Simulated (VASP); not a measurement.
# SiO2 (P3_121) in VASP: a series of runs, part 2 of 3

VASP 6.6.1.

## Step 3: Relaxation of cell and atoms, PBE

Contents of INCAR:

```
SYSTEM = SiO2
ALGO = Normal
EDIFF = 1E-6
EDIFFG = -0.02
ENCUT = 600
GGA = PE
IBRION = 2
ISIF = 3
ISMEAR = 0
LASPH = .TRUE.
LCHARG = .FALSE.
LREAL = .FALSE.
LWAVE = .FALSE.
NELM = 100
NSW = 40
PREC = Accurate
SIGMA = 0.05
```

Contents of KPOINTS:

```
k-points
0
G
  5 5 4
  0 0 0
```

Contents of POSCAR:

```
SiO2
1.0
    4.9130000000      0.0000000000      0.0000000000
   -2.4565000000      4.2547828088      0.0000000000
    0.0000000000      0.0000000000      5.4050000000
Si O
3 6
Direct
    0.4697000000      0.0000000000      0.3333333333
    0.0000000000      0.4697000000      0.6666666667
    0.5303000000      0.5303000000      0.0000000000
    0.4135000000      0.2669000000      0.2142333333
    0.7331000000      0.1466000000      0.5475666667
    0.8534000000      0.5865000000      0.8809000000
    0.2669000000      0.4135000000      0.7857666667
    0.1466000000      0.7331000000      0.4524333333
    0.5865000000      0.8534000000      0.1191000000
```

Potentials or basis: VASP PAW PBE potentials, release 64 (Si, O).

Launch:

```sh
cat potpaw_PBE.64/Si/POTCAR potpaw_PBE.64/O/POTCAR > POTCAR
mpirun -np 1 vasp_std > vasp.out
```

OUTCAR:

```text
SYSTEM = SiO2
   EDIFF = 1E-6
   EDIFFG = -0.02
   ENCUT = 600
   GGA = PE
   IBRION = 2
   ISIF = 3
   ISMEAR = 0
   LASPH = .TRUE.
   LREAL = .FALSE.
   NELM = 100
   NSW = 40
   PREC = Accurate

 ion  position               nearest neighbor table
   1  0.470  0.000  0.333-   4 1.60   8 1.60   9 1.61   5 1.61   3 3.06   3 3.06   2 3.06   2 3.06

   2  0.000  0.470  0.667-   7 1.60   5 1.60   6 1.61   8 1.61   3 3.06   3 3.06   1 3.06   1 3.06

   3  0.530  0.530  0.000-   6 1.60   9 1.60   7 1.61   4 1.61   2 3.06   2 3.06   1 3.06   1 3.06

   4  0.413  0.267  0.214-   1 1.60   3 1.61
   5  0.733  0.147  0.548-   2 1.60   1 1.61
   6  0.853  0.587  0.881-   3 1.60   2 1.61
   7  0.267  0.413  0.786-   2 1.60   3 1.61
   8  0.147  0.733  0.452-   1 1.60   2 1.61
   9  0.587  0.853  0.119-   3 1.60   1 1.61

  LATTYP: Found a hexagonal cell.
 ALAT       =     4.9130000000
 C/A-ratio  =     1.1001424791

  Lattice vectors:

 A1 = (   4.9130000000,   0.0000000000,   0.0000000000)
 A2 = (  -2.4565000000,   4.2547828088,   0.0000000000)
 A3 = (   0.0000000000,   0.0000000000,   5.4050000000)

Analysis of symmetry for initial positions (statically):
=====================================================================
 Subroutine PRICEL returns:
 Original cell was already a primitive cell.

 Routine SETGRP: Setting up the symmetry group for a
 hexagonal supercell.
[... 188 lines left out ...]
  external PRESSURE =      74.2560055 kB  Pullay stress =       0.0000000 kB
[... 110 lines left out ...]
  FREE ENERGIE OF THE ION-ELECTRON SYSTEM (eV)
  ---------------------------------------------------
  free  energy   TOTEN  =       -71.1382196992 eV

  energy  without entropy=      -71.1382196992  energy(sigma->0) =      -71.13821970

 E-fermi :   1.0836     XC(G=0):  -9.0752

 val. band max:        0.8478109023   @ k =   0.4000   0.2000   0.0000
 cond. band min:       6.5965251716   @ k =   0.0000   0.0000   0.0000
 fundamental gap:      5.7487142692
 Fermi energy:         1.0835749610

 k-point     1 :       0.0000    0.0000    0.0000
  band No.  band energies     occupation
      1     -18.4022      2.00000
      2     -16.9381      2.00000
      3     -16.9381      2.00000
      4     -16.3160      2.00000
      5     -16.3002      2.00000
      6     -16.3002      2.00000
[... 533 lines left out ...]
     28      10.5605      0.00000
     29      10.7563      0.00000

[... ionic steps 4 to 19 ...]

--------------------------------------- Ionic step       20  -------------------------------------------

 number of electron      47.9999983 magnetization

------------------------ aborting loop because EDIFF is reached ----------------------------------------
[... 81 lines left out ...]
--------------------------------------- Ionic step       22  -------------------------------------------

 number of electron      47.9999986 magnetization

 Free energy of the ion-electron system (eV)
  ---------------------------------------------------
  ext. energy  EPLUGINS =         0.00000000
  ---------------------------------------------------
  free energy    TOTEN  =       -71.15042892 eV

  energy without entropy =      -71.15042892  energy(sigma->0) =      -71.15042892

 E-fermi :   0.9059     XC(G=0):  -8.9112

 val. band max:        0.6429825576   @ k =   0.4000   0.2000   0.0000
 cond. band min:       6.3346025439   @ k =   0.0000   0.0000   0.0000
 fundamental gap:      5.6916199863
 Fermi energy:         0.9059113330

 k-point     1 :       0.0000    0.0000    0.0000
  band No.  band energies     occupation
      1     -18.5949      2.00000
      2     -17.1526      2.00000
      3     -17.1526      2.00000
      4     -16.5596      2.00000
      5     -16.5186      2.00000
      6     -16.5186      2.00000
[... 569 lines left out ...]
  FREE ENERGIE OF THE ION-ELECTRON SYSTEM (eV)
  ---------------------------------------------------
  free  energy   TOTEN  =       -71.1504289166 eV

  energy  without entropy=      -71.1504289166  energy(sigma->0) =      -71.15042892

 reached required accuracy - stopping structural energy minimisation
```

OSZICAR:

```text
N       E                     dE             d eps       ncg     rms          rms(c)
DAV:   1     0.336853041195E+03    0.33685E+03   -0.27689E+04   986   0.171E+03
DAV:   2    -0.589458078494E+02   -0.39580E+03   -0.38491E+03  1276   0.360E+02
DAV:   3    -0.803249508304E+02   -0.21379E+02   -0.21317E+02  1156   0.936E+01
[... 169 lines left out ...]
       N       E                     dE             d eps       ncg     rms          rms(c)
DAV:   1    -0.711502953880E+02   -0.57336E-04   -0.13045E-01   986   0.258E+00    0.102E-01
DAV:   2    -0.711504660405E+02   -0.17065E-03   -0.26447E-03  1151   0.346E-01    0.365E-02
DAV:   3    -0.711504369565E+02    0.29084E-04   -0.53542E-05  1156   0.558E-02    0.204E-02
DAV:   4    -0.711504281757E+02    0.87808E-05   -0.29544E-05  1126   0.427E-02    0.461E-03
DAV:   5    -0.711504289166E+02   -0.74093E-06   -0.55794E-06  1131   0.162E-02
  22 F= -.71150429E+02 E0= -.71150429E+02  d E =-.454599E-03
```

CONTCAR:

```text
SiO2
   1.00000000000000
     5.0190147888141263   -0.0000000000000000   -0.0000000000000000
    -2.5095073944070632    4.3465943090903369    0.0000000000000000
     0.0000000000000000   -0.0000000000000000    5.5007623838179729
  Si              O
     3     6
Direct
     0.4754888117806928    0.0000000000000000    0.3333333332999970
     0.0000000000000000    0.4754888117806928    0.6666666667000030
     0.5245111882193075    0.5245111882193074    1.0000000000000000
     0.4148048001450340    0.2575634973871034    0.2065932271297583
     0.7424365026128963    0.1572413027579302    0.5399265605297570
     0.8427586972420695    0.5851951998549664    0.8732598938297540
     0.2575634973871032    0.4148048001450337    0.7934067728702419
     0.1572413027579305    0.7424365026128963    0.4600734394702428
     0.5851951998549663    0.8427586972420698    0.1267401061702458

  0.00000000E+00  0.00000000E+00  0.00000000E+00
  0.00000000E+00  0.00000000E+00  0.00000000E+00
  0.00000000E+00  0.00000000E+00  0.00000000E+00
  0.00000000E+00  0.00000000E+00  0.00000000E+00
  0.00000000E+00  0.00000000E+00  0.00000000E+00
  0.00000000E+00  0.00000000E+00  0.00000000E+00
  0.00000000E+00  0.00000000E+00  0.00000000E+00
  0.00000000E+00  0.00000000E+00  0.00000000E+00
  0.00000000E+00  0.00000000E+00  0.00000000E+00
```

It took 5.7 min on 1 thread of AMD EPYC 9R45 (Zen 5), shared host; peak memory 0.26 GiB.

Results:

```yaml
Free_energy: -71.1504 eV
Relaxed_volume: 13.33 Å³/atom
Relaxed_cell: a = 5.019 Å, b = 5.019 Å, c = 5.501 Å, α = 90.00°, β = 90.00°, γ = 120.00°
Space_group_after_relaxing_to_0.05_Å: P3_121 (No. 152)
Energy_gained_by_relaxing: 12.0 meV/atom
Ionic_steps: 22
Pressure_after_relaxing: -0.1 GPa
Largest_force_after_relaxing: 0.017 eV/Å
Band_gap_on_the_k_mesh: 5.69 eV, indirect (least direct gap 6.01 eV)
```

Forces on the atoms (eV/Å):
```
Si  -0.007  0.000  0.000
Si   0.004 -0.006  0.000
Si   0.004  0.006  0.000
O    0.006 -0.016  0.004
O    0.010  0.013  0.004
O   -0.017  0.002  0.004
O   -0.017 -0.002 -0.004
O    0.006  0.016 -0.004
O    0.010 -0.013 -0.004
```

Stress tensor (GPa, compression positive):
```
-0.15  0.00  0.00
 0.00 -0.15  0.00
 0.00  0.00  0.01
```

The path:
```
step  energy change (eV)  largest force (eV/Å)  pressure (GPa)  volume (Å³)
   1              0.0000                0.4120            7.43       112.98
   2              0.1055                0.7419           -8.71       122.77
   3             -0.0957                0.1298            0.15       116.83
   4             -0.0957                0.1216            0.27       116.75
   5             -0.0931                0.2831           -0.16       117.16
   6             -0.0969                0.0629            0.12       116.90
   7             -0.0978                0.0536            0.03       117.09
   8             -0.0994                0.0467           -0.23       117.67
   9             -0.1001                0.0418            0.23       117.55
  10             -0.1001                0.0445            0.33       117.52
  11             -0.1006                0.0421            0.35       117.60
  12             -0.1020                0.0404            0.37       117.84
  13             -0.1040                0.0576            0.41       118.32
  14             -0.1052                0.1234            0.44       119.27
  15             -0.1059                0.0855            0.28       119.48
  16             -0.1064                0.0777            0.04       119.79
  17             -0.1066                0.0653            0.02       119.83
  18             -0.1072                0.0421           -0.11       119.93
  19             -0.1074                0.0612           -0.36       120.14
  20             -0.1075                0.0553           -0.29       120.09
  21             -0.1077                0.0313           -0.22       120.06
  22             -0.1079                0.0173           -0.10       120.00
```

Final structure:
```cif
data_structure
_symmetry_space_group_name_H-M 'P 1'
_symmetry_Int_Tables_number 1
_cell_length_a 5.0190
_cell_length_b 5.0190
_cell_length_c 5.5008
_cell_angle_alpha 90.000
_cell_angle_beta 90.000
_cell_angle_gamma 120.000
_cell_volume 120.00
loop_
_atom_site_label
_atom_site_type_symbol
_atom_site_fract_x
_atom_site_fract_y
_atom_site_fract_z
_atom_site_occupancy
Si1 Si 0.47549 0.00000 0.33333 1
Si2 Si 0.00000 0.47549 0.66667 1
Si3 Si 0.52451 0.52451 0.00000 1
O1 O 0.41480 0.25756 0.20659 1
O2 O 0.74244 0.15724 0.53993 1
O3 O 0.84276 0.58520 0.87326 1
O4 O 0.25756 0.41480 0.79341 1
O5 O 0.15724 0.74244 0.46007 1
O6 O 0.58520 0.84276 0.12674 1
```

Caveat: an odd mesh through Γ misses points on the zone boundary, where band edges often lie.

## Step 4: Relaxation of cell and atoms, LDA

Contents of INCAR:

```
SYSTEM = SiO2
PREC = Accurate
ENCUT = 600
EDIFF = 1E-7
ISMEAR = 0
SIGMA = 0.05
LREAL = .False.
LASPH = .True.
NELM = 60
ALGO = Normal
ISIF = 3
LWAVE = .False.
LCHARG = .False.
GGA = CA
IBRION = 2
NSW = 40
EDIFFG = -0.01
```

Contents of KPOINTS:

```
Automatic mesh
0
Gamma
  5 5 4
  0 0 0
```

POSCAR is that of step 3.

Potentials or basis: VASP PAW LDA potentials, release 64 (Si, O).

Launch:

```sh
cat potpaw_LDA.64/Si/POTCAR potpaw_LDA.64/O/POTCAR > POTCAR
mpirun -np 1 vasp_std > vasp.out
```

OUTCAR:

```text
SYSTEM = SiO2
   PREC = Accurate
   ENCUT = 600
   EDIFF = 1E-7
   ISMEAR = 0
   LREAL = .False.
   LASPH = .True.
   NELM = 60
   ISIF = 3
   GGA = CA
   IBRION = 2
   NSW = 40
   EDIFFG = -0.01

 ion  position               nearest neighbor table
   1  0.470  0.000  0.333-   4 1.60   8 1.60   9 1.61   5 1.61   3 3.06   3 3.06   2 3.06   2 3.06

   2  0.000  0.470  0.667-   7 1.60   5 1.60   6 1.61   8 1.61   3 3.06   3 3.06   1 3.06   1 3.06

   3  0.530  0.530  0.000-   6 1.60   9 1.60   7 1.61   4 1.61   2 3.06   2 3.06   1 3.06   1 3.06

   4  0.413  0.267  0.214-   1 1.60   3 1.61
   5  0.733  0.147  0.548-   2 1.60   1 1.61
   6  0.853  0.587  0.881-   3 1.60   2 1.61
   7  0.267  0.413  0.786-   2 1.60   3 1.61
   8  0.147  0.733  0.452-   1 1.60   2 1.61
   9  0.587  0.853  0.119-   3 1.60   1 1.61

  LATTYP: Found a hexagonal cell.
 ALAT       =     4.9130000000
 C/A-ratio  =     1.1001424791
[... 868 lines left out ...]
     29      11.0023      0.00000

[... ionic steps 4 to 21 ...]

--------------------------------------- Ionic step       22  -------------------------------------------

 number of electron      48.0000007 magnetization

------------------------ aborting loop because EDIFF is reached ----------------------------------------
[... 81 lines left out ...]
--------------------------------------- Ionic step       24  -------------------------------------------

 number of electron      48.0000006 magnetization

 Free energy of the ion-electron system (eV)
  ---------------------------------------------------
  ext. energy  EPLUGINS =         0.00000000
  ---------------------------------------------------
  free energy    TOTEN  =       -77.94234633 eV

  energy without entropy =      -77.94234633  energy(sigma->0) =      -77.94234633

 E-fermi :   1.3892     XC(G=0):  -9.9930

 val. band max:        1.0960264319   @ k =   0.4000   0.2000   0.0000
 cond. band min:       6.9459923106   @ k =   0.0000   0.0000   0.0000
 fundamental gap:      5.8499658787
 Fermi energy:         1.3891657735

 k-point     1 :       0.0000    0.0000    0.0000
  band No.  band energies     occupation
      1     -18.1194      2.00000
      2     -16.5041      2.00000
      3     -16.5041      2.00000
      4     -15.7923      2.00000
      5     -15.7912      2.00000
      6     -15.7912      2.00000
[... 569 lines left out ...]
  FREE ENERGIE OF THE ION-ELECTRON SYSTEM (eV)
  ---------------------------------------------------
  free  energy   TOTEN  =       -77.9423463298 eV

  energy  without entropy=      -77.9423463298  energy(sigma->0) =      -77.94234633

 reached required accuracy - stopping structural energy minimisation
```

OSZICAR:

```text
N       E                     dE             d eps       ncg     rms          rms(c)
DAV:   1     0.323698717796E+03    0.32370E+03   -0.27613E+04   986   0.171E+03
DAV:   2    -0.668048107101E+02   -0.39050E+03   -0.38022E+03  1276   0.356E+02
DAV:   3    -0.876202811745E+02   -0.20815E+02   -0.20754E+02  1156   0.923E+01
[... 212 lines left out ...]
DAV:   2    -0.779424109998E+02    0.22717E-05   -0.12802E-03  1151   0.243E-01    0.520E-02
DAV:   3    -0.779423508649E+02    0.60135E-04   -0.66370E-05  1146   0.667E-02    0.159E-02
DAV:   4    -0.779423464253E+02    0.44396E-05   -0.23075E-05  1154   0.337E-02    0.423E-03
DAV:   5    -0.779423463624E+02    0.62874E-07   -0.10481E-06  1131   0.734E-03    0.229E-03
DAV:   6    -0.779423463298E+02    0.32577E-07   -0.14248E-07   703   0.278E-03
  24 F= -.77942346E+02 E0= -.77942346E+02  d E =-.205574E-03
```

CONTCAR:

```text
SiO2
   1.00000000000000
     4.8555843186081180   -0.0000000000000000    0.0000000000000000
    -2.4277921593040590    4.2050593701387875   -0.0000000000000000
    -0.0000000000000000   -0.0000000000000000    5.3658392224019966
  Si              O
     3     6
Direct
     0.4632705206690304    0.0000000000000000    0.3333333332999970
     1.0000000000000000    0.4632705206690304    0.6666666667000030
     0.5367294793309695    0.5367294793309696    0.0000000000000000
     0.4107381166143519    0.2782625487967912    0.2224841991756673
     0.7217374512032090    0.1324755678175607    0.5558175325756660
     0.8675244321824391    0.5892618833856481    0.8891508658756631
     0.2782625487967910    0.4107381166143518    0.7775158008243328
     0.1324755678175608    0.7217374512032090    0.4441824674243338
     0.5892618833856481    0.8675244321824394    0.1108491341243368

  0.00000000E+00  0.00000000E+00  0.00000000E+00
  0.00000000E+00  0.00000000E+00  0.00000000E+00
  0.00000000E+00  0.00000000E+00  0.00000000E+00
  0.00000000E+00  0.00000000E+00  0.00000000E+00
  0.00000000E+00  0.00000000E+00  0.00000000E+00
  0.00000000E+00  0.00000000E+00  0.00000000E+00
  0.00000000E+00  0.00000000E+00  0.00000000E+00
  0.00000000E+00  0.00000000E+00  0.00000000E+00
  0.00000000E+00  0.00000000E+00  0.00000000E+00
```

Run time: 6.7 min. Hardware: 1 thread of Intel Xeon 6975P-C (Granite Rapids), shared host; peak memory 0.24 GiB.

Results:

```yaml
Free_energy: -77.9423 eV
Relaxed_volume: 12.17 Å³/atom
Relaxed_cell: a = 4.856 Å, b = 4.856 Å, c = 5.366 Å, α = 90.00°, β = 90.00°, γ = 120.00°
Space_group_after_relaxing_to_0.05_Å: P3_121 (No. 152)
Energy_gained_by_relaxing: 1.5 meV/atom
Ionic_steps: 24
Pressure_after_relaxing: 0.0 GPa
Largest_force_after_relaxing: 0.003 eV/Å
Band_gap_on_the_k_mesh: 5.85 eV, indirect (least direct gap 6.12 eV)
```

Forces in eV/Å, atoms in the order of the input:
```
Si   0.002  0.000  0.000
Si  -0.001  0.001  0.000
Si  -0.001 -0.001  0.000
O    0.002 -0.001  0.002
O   -0.001  0.002  0.002
O   -0.002 -0.002  0.002
O   -0.002  0.002 -0.002
O    0.002  0.001 -0.002
O   -0.001 -0.002 -0.002
```

Step by step:
```
step  energy change (eV)  largest force (eV/Å)  pressure (GPa)  volume (Å³)
   1              0.0000                0.1690            0.30       112.98
   2              0.0109                0.5113           -0.66       113.37
   3             -0.0016                0.0531            0.03       113.09
   4             -0.0022                0.0313           -0.31       113.15
   5             -0.0023                0.0316           -0.51       113.18
   6             -0.0026                0.0323           -0.49       113.12
   7             -0.0035                0.0350           -0.41       112.93
   8             -0.0049                0.0430           -0.27       112.54
   9             -0.0066                0.0635            0.02       111.78
  10             -0.0053                0.1104            0.57       110.26
  11             -0.0068                0.0772            0.20       111.31
  12             -0.0081                0.0736            0.04       111.15
  13             -0.0103                0.1028           -0.45       110.65
  14             -0.0113                0.0757           -0.35       110.47
  15             -0.0125                0.0825           -0.05       109.92
  16             -0.0131                0.0494            0.14       109.65
  17             -0.0133                0.0204            0.32       109.39
  18             -0.0133                0.0214            0.29       109.43
  19             -0.0135                0.0223            0.10       109.51
  20             -0.0135                0.0300            0.02       109.54
  21             -0.0136                0.0153           -0.04       109.57
  22             -0.0136                0.0185           -0.07       109.58
  23             -0.0137                0.0143           -0.05       109.58
  24             -0.0138                0.0031            0.02       109.56
```

Final structure:
```
Si O
1.0
     4.85558    0.00000    0.00000
    -2.42779    4.20506    0.00000
     0.00000    0.00000    5.36584
Si O
3 6
Direct
  0.46327 0.00000 0.33333
  0.00000 0.46327 0.66667
  0.53673 0.53673 0.00000
  0.41074 0.27826 0.22248
  0.72174 0.13248 0.55582
  0.86752 0.58926 0.88915
  0.27826 0.41074 0.77752
  0.13248 0.72174 0.44418
  0.58926 0.86752 0.11085
```

Caveat: an odd mesh through Γ misses points on the zone boundary, where band edges often lie.

(Continued in part 3 of 3.)
